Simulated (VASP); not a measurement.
# TaN in VASP: work function with PBEsol

Aim: the work function of TaN with PBEsol.

Everything below comes from runs of VASP 6.6.1. Logs are shortened: lines on timing, memory, paths and dates and some standing lists are left out, and cuts for length are marked.

## Step 1: Starting point

The cell holds a slab with vacuum, 8 atoms: a = 2.975 Å, b = 2.975 Å, c = 27.500 Å, α = 90.00°, β = 90.00°, γ = 90.00°.

The cell was built by a generator and needn't be a form met in nature.

## Step 2: Work function, PBEsol

INCAR reads:

```
SYSTEM = TaN
ALGO = Normal
DIPOL = 0.5 0.5 0.500
EDIFF = 1E-6
ENCUT = 520
GGA = PS
IDIPOL = 3
ISIF = 2
ISMEAR = 1
KPAR = 2
LASPH = .TRUE.
LCHARG = .TRUE.
LDIPOL = .TRUE.
LREAL = .FALSE.
LVACPOTAV = .TRUE.
LVHAR = .TRUE.
LWAVE = .FALSE.
NELM = 60
PREC = Accurate
SIGMA = 0.1
```

KPOINTS reads:

```
k-points
0
G
  11 11 1
  0 0 0
```

POSCAR reads:

```
TaN                                     
1.0
    2.9754204700      0.0000000000      0.0000000000
    0.0000000000      2.9754204700      0.0000000000
    0.0000000000      0.0000000000     27.4997168400
  Ta              N             
     4     4
Direct
     0.0000000000000000    1.0000000000000000    0.3789911489688788
     0.5000000000000000    0.5000000000000000    0.4531657584338564
     0.0000000000000000    0.0000000000000000    0.5468342415661440
     0.5000000000000000    0.5000000000000000    0.6210088510311215
     0.5000000000000000    0.5000000000000000    0.3640858139096540
     0.0000000000000000    0.0000000000000000    0.4638393817363729
     0.5000000000000000    0.5000000000000000    0.5361606182636272
     0.0000000000000000    0.0000000000000000    0.6359141860903462
```

Potentials or basis: VASP PAW PBE potentials, release 64 (Ta_pv, N).

Run with:

```console
cat potpaw_PBE.64/Ta_pv/POTCAR potpaw_PBE.64/N/POTCAR > POTCAR
mpirun -np 2 vasp_std > vasp.out
```

OUTCAR:

```text
SYSTEM = TaN
   EDIFF = 1E-6
   ENCUT = 520
   GGA = PS
   ISIF = 2
   ISMEAR = 1
   LASPH = .TRUE.
   LREAL = .FALSE.
   NELM = 60
   PREC = Accurate

 ion  position               nearest neighbor table
   1  0.000  0.000  0.379-   5 2.14   5 2.14   5 2.14   5 2.14   6 2.33   2 2.93   2 2.93   2 2.93
                             2 2.93
   2  0.500  0.500  0.453-   6 2.12   6 2.12   6 2.12   6 2.12   7 2.28   5 2.45   1 2.93   1 2.93
                             1 2.93   1 2.93   3 3.33   3 3.33   3 3.33   3 3.33
   3  0.000  0.000  0.547-   7 2.12   7 2.12   7 2.12   7 2.12   6 2.28   8 2.45   4 2.93   4 2.93
                             4 2.93   4 2.93   2 3.33   2 3.33   2 3.33   2 3.33
   4  0.500  0.500  0.621-   8 2.14   8 2.14   8 2.14   8 2.14   7 2.33   3 2.93   3 2.93   3 2.93
                             3 2.93
   5  0.500  0.500  0.364-   1 2.14   1 2.14   1 2.14   1 2.14   2 2.45
   6  0.000  0.000  0.464-   2 2.12   2 2.12   2 2.12   2 2.12   3 2.28   1 2.33
   7  0.500  0.500  0.536-   3 2.12   3 2.12   3 2.12   3 2.12   2 2.28   4 2.33
   8  0.000  0.000  0.636-   4 2.14   4 2.14   4 2.14   4 2.14   3 2.45

  LATTYP: Found a simple tetragonal cell.
 ALAT       =     2.9754204700
 C/A-ratio  =     9.2422960443

  Lattice vectors:

 A1 = (   2.9754204700,   0.0000000000,   0.0000000000)
 A2 = (   0.0000000000,   2.9754204700,   0.0000000000)
 A3 = (   0.0000000000,   0.0000000000,  27.4997168400)

Analysis of symmetry for initial positions (statically):
=====================================================================
 Subroutine PRICEL returns:
 Original cell was already a primitive cell.

 Routine SETGRP: Setting up the symmetry group for a
 simple tetragonal supercell.

 Subroutine GETGRP returns: Found 16 space group operations
 (whereof  8 operations were pure point group operations)
 out of a pool of 16 trial point group operations.

The static configuration has the point symmetry C_4v.
 The point group associated with its full space group is D_4h.

Analysis of symmetry for dynamics (positions and initial velocities):
=====================================================================
 Subroutine PRICEL returns:
 Original cell was already a primitive cell.

 Routine SETGRP: Setting up the symmetry group for a
 simple tetragonal supercell.

 Subroutine GETGRP returns: Found 16 space group operations
 (whereof  8 operations were pure point group operations)
 out of a pool of 16 trial point group operations.

The dynamic configuration has the point symmetry C_4v.
 The point group associated with its full space group is D_4h.

 Subroutine INISYM returns: Found 16 space group operations
 (whereof  8 operations are pure point group operations),
 and found     1 'primitive' translations

----------------------------------------------------------------------------------------

                                     Primitive cell

  volume of cell :     243.4585

  direct lattice vectors                    reciprocal lattice vectors
     2.975420470  0.000000000  0.000000000     0.336086953  0.000000000  0.000000000
     0.000000000  2.975420470  0.000000000     0.000000000  0.336086953  0.000000000
     0.000000000  0.000000000 27.499716840     0.000000000  0.000000000  0.036364011

  length of vectors
     2.975420470  2.975420470 27.499716840     0.336086953  0.336086953  0.036364011

  position of ions in fractional coordinates (direct lattice)
     0.000000000  0.000000000  0.378991149
     0.500000000  0.500000000  0.453165758
     0.000000000  0.000000000  0.546834242
     0.500000000  0.500000000  0.621008851
     0.500000000  0.500000000  0.364085814
     0.000000000  0.000000000  0.463839382
     0.500000000  0.500000000  0.536160618
     0.000000000  0.000000000  0.635914186

  ion indices of the primitive-cell ions
   primitive index   ion index
                 1           1
                 2           2
                 3           3
                 4           4
                 5           5
                 6           6
                 7           7
                 8           8

----------------------------------------------------------------------------------------

 KPOINTS: k-points

Automatic generation of k-mesh.
 Grid dimensions read from file:
 generate k-points for:   11   11    1

 Generating k-lattice:

  Cartesian coordinates                     Fractional coordinates (reciprocal lattice)
     0.030553359  0.000000000  0.000000000     0.090909091  0.000000000  0.000000000
     0.000000000  0.030553359  0.000000000     0.000000000  0.090909091  0.000000000
     0.000000000  0.000000000  0.036364011     0.000000000  0.000000000  1.000000000

  Length of vectors
     0.030553359  0.030553359  0.036364011

  Shift w.r.t. Gamma in fractional coordinates (k-lattice)
     0.000000000  0.000000000  0.000000000

 Subroutine IBZKPT returns following result:
 ===========================================

 Found     21 irreducible k-points:

 Following reciprocal coordinates:
            Coordinates               Weight
  0.000000  0.000000  0.000000      1.000000
  0.090909  0.000000  0.000000      4.000000
  0.181818  0.000000  0.000000      4.000000
  0.272727  0.000000  0.000000      4.000000
  0.363636  0.000000  0.000000      4.000000
  0.454545  0.000000  0.000000      4.000000
[... 13 lines left out ...]
  0.454545  0.363636  0.000000      8.000000
  0.454545  0.454545  0.000000      4.000000
   k-points           NKPTS =     21   k-points in BZ     NKDIM =     21   number of bands    NBANDS=     38
   number of dos      NEDOS =    301   number of ions     NIONS =      8
   total plane-waves  NPLWV = 120960
   dimension x,y,z NGX =    24 NGY =   24 NGZ =  210
   dimension x,y,z NGXF=    48 NGYF=   48 NGZF=  420
   ions per type =               4   4
   NGX,Y,Z   is equivalent  to a cutoff of  13.41, 13.41, 12.70 a.u.
   NGXF,Y,Z  is equivalent  to a cutoff of  26.82, 26.82, 25.39 a.u.
 SYSTEM =  TaN
   PREC   = accura    normal or accurate (medium, high low for compatibility)
   ISTART =      0    job   : 0-new  1-cont  2-samecut
   ICHARG =      2    charge: 1-file 2-atom 10-const
   ISPIN  =      1    spin polarized calculation?
   LNONCOLLINEAR =      F non collinear calculations
   LSORBIT =      F    spin-orbit coupling
   LASPH  =      T    aspherical Exc in radial PAW
   ENCUT  =  520.0 eV  38.22 Ry    6.18 a.u.   5.53  5.53 51.13*2*pi/ulx,y,z
   NELM   =     60;   NELMIN=  2; NELMDL= -5     # of ELM steps
   EDIFF  = 0.1E-05   stopping-criterion for ELM
   LREAL  =      F    real-space projection
   EDIFFG = 0.1E-04   stopping-criterion for IOM
   NSW    =      0    number of steps for IOM
   IBRION =     -1    ionic relax: 0-MD 1-quasi-New 2-CG
   NFREE  =      0    steps in history (QN), initial steepest desc. (CG)
   ISIF   =      2    stress and relaxation
   ISYM   =      2    0-nonsym 1-usesym 2-fastsym
   POTIM  = 0.5000    time-step for ionic-motion
   TEBEG  =    0.0;   TEEND  =   0.0 temperature during run
   PSTRESS=    0.0 pullay stress
   NELECT =      64.0000    total number of electrons
   NUPDOWN=      -1.0000    fix difference up-down
   EMIN   =  10.00;   EMAX   =-10.00  energy-range for DOS
   EFERMI =   0.00;   METHOD = LEGACY
   ISMEAR =     1;   SIGMA  =   0.10  broadening in eV -4-tet -1-fermi 0-gaus
   EFERMI_NEDOS =   21; number of points for ismear=-14 and -15
   IALGO  =     38    algorithm
   IMIX   =      4    mixing-type and parameters
     AMIX     =   0.40;   BMIX     =  1.00
     AMIX_MAG =   1.60;   BMIX_MAG =  1.00
  volume/ion in A,a.u.               =      30.43       205.37
  Fermi-wavevector in a.u.,A,eV,Ry     =   1.048721  1.981795 14.963894  1.099815
  Thomas-Fermi vector in A             =   2.183654
   LORBIT       =      0    0 simple, 1 ext, 2 COOP (PROOUT), +10 PAW based schemes
   GGA     = PS    functional components
   LHFCALC =     F    Hartree Fock is set to
   AEXX    =    0.0000 exact exchange contribution
   IVDW    =     0    specifies the selected vdW correction
   LEPSILON=     F    determine dielectric tensor
   LRPA    =     F    only Hartree local field effects (RPA)
 non-spin polarized calculation
 Methfessel and Paxton  Order N= 1 SIGMA  =   0.10
  energy-cutoff  :      520.00
  volume of cell :      243.46
 maximum number of plane-waves:      6615
 NGX is ok and might be reduce to    24
   NGX = 11   NGY = 11   NGZ =103

 dipolmoment           0.000000      0.000000      0.000000 electrons x Angstroem

 number of electron      63.9999999 magnetization

 dipolmoment           0.000000      0.000000     -0.000000 electrons x Angstroem

 Free energy of the ion-electron system (eV)
  ---------------------------------------------------
  ext. energy  EPLUGINS =         0.00000000
  ---------------------------------------------------
  free energy    TOTEN  =       -91.63298811 eV

  energy without entropy =      -91.63329401  energy(sigma->0) =      -91.63309007

 E-fermi :   0.6613     XC(G=0):  -5.3413

 val. band max:        0.5868834306   @ k =   0.1818   0.0909   0.0000
 cond. band min:       0.6616724939   @ k =   0.1818   0.0909   0.0000
 fundamental gap:      0.0747890633
 Fermi energy:         0.6612843668

 k-point     1 :       0.0000    0.0000    0.0000
  band No.  band energies     occupation
      1     -35.2409      2.00000
      2     -35.1333      2.00000
      3     -34.7411      2.00000
      4     -34.7411      2.00000
      5     -34.7052      2.00000
      6     -34.7052      2.00000
[... 30 lines left out ...]
     37       0.7554     -0.03573
     38       1.8014     -0.00000

 k-point     2 :       0.0909    0.0000    0.0000
  band No.  band energies     occupation
      1     -35.2277      2.00000
      2     -35.1368      2.00000
      3     -34.8390      2.00000
      4     -34.8043      2.00000
      5     -34.7288      2.00000
      6     -34.6941      2.00000
[... 771 lines left out ...]
 k-point    21 :       0.4545    0.4545    0.0000
  band No.  band energies     occupation
      1     -35.3675      2.00000
      2     -35.3652      2.00000
      3     -35.3144      2.00000
      4     -35.3073      2.00000
      5     -34.9960      2.00000
      6     -34.9687      2.00000
[... 30 lines left out ...]
     37       4.4722      0.00000
     38       4.6000      0.00000

------------------------ aborting loop because EDIFF is reached ----------------------------------------

  FORCE on cell =-STRESS in cart. coord.  units (eV):
  Direction    XX          YY          ZZ          XY          YZ          ZX
  --------------------------------------------------------------------------------------
  -------------------------------------------------------------------------------------
  Total        3.2446984      3.2446984     -0.2406237      0.0000000      0.0000000     -0.0000000
  in kB       21.3530540     21.3530540     -1.5835221      0.0000000      0.0000000     -0.0000000
  external PRESSURE =      13.7075286 kB  Pullay stress =       0.0000000 kB

 VOLUME and BASIS-vectors are now :
 -----------------------------------------------------------------------------
  energy-cutoff  :      520.00
  volume of cell :      243.46
      direct lattice vectors                 reciprocal lattice vectors
     2.975420470  0.000000000  0.000000000     0.336086953  0.000000000  0.000000000
     0.000000000  2.975420470  0.000000000     0.000000000  0.336086953  0.000000000
     0.000000000  0.000000000 27.499716840     0.000000000  0.000000000  0.036364011

 POSITION                                       TOTAL-FORCE (eV/Angst)
 -----------------------------------------------------------------------------------
      0.00000      0.00000     10.42215        -0.000000      0.000000      0.018808
      1.48771      1.48771     12.46193         0.000000      0.000000      0.000160
      0.00000      0.00000     15.03779         0.000000     -0.000000     -0.000160
      1.48771      1.48771     17.07757        -0.000000      0.000000     -0.018808
      1.48771      1.48771     10.01226        -0.000000     -0.000000      0.001326
      0.00000      0.00000     12.75545        -0.000000     -0.000000      0.012375
      1.48771      1.48771     14.74427        -0.000000      0.000000     -0.012375
      0.00000      0.00000     17.48746        -0.000000      0.000000     -0.001326
 -----------------------------------------------------------------------------------
    total drift:                                0.000000     -0.000000     -0.000000

  FREE ENERGIE OF THE ION-ELECTRON SYSTEM (eV)
  ---------------------------------------------------
  free  energy   TOTEN  =       -91.6329881080 eV

  energy  without entropy=      -91.6332940086  energy(sigma->0) =      -91.63309007

 vacuum level on the upper side and lower side of the slab         4.410         4.410
```

Run time: 3.2 min. Hardware: 2 MPI ranks of Intel Xeon Platinum 8488C (Sapphire Rapids), shared host; peak memory 0.42 GiB.

Results:

| Property | Result |
| --- | --- |
| Free energy | -91.6330 eV |
| Largest force | 0.019 eV/Å |
| Band gap on the k mesh | none (metal or under the smearing width) |
| Work function of the upper face | 3.75 eV |
| Work function of the lower face | 3.75 eV |

Forces on the atoms (eV/Å):
```
Ta   0.000  0.000  0.019
Ta   0.000  0.000  0.000
Ta   0.000  0.000  0.000
Ta   0.000  0.000 -0.019
N    0.000  0.000  0.001
N    0.000  0.000  0.012
N    0.000  0.000 -0.012
N    0.000  0.000 -0.001
```

Levels at points of the mesh, in eV from the Fermi level:
| k point | band 29 | band 30 | band 31 | band 32 | band 33 | band 34 | band 35 | band 36 |
| --- | --- | --- | --- | --- | --- | --- | --- | --- |
| (0.00, 0.00, 0.00) | -3.04 | -3.04 | -3.01 | -2.53 | -0.86 | -0.55 | -0.55 | 0.09 |

Caveat: the PAW data sets were made with another functional, which shifts forces and pressure a little. Spin-orbit coupling is left out, which matters for the levels of Ta.
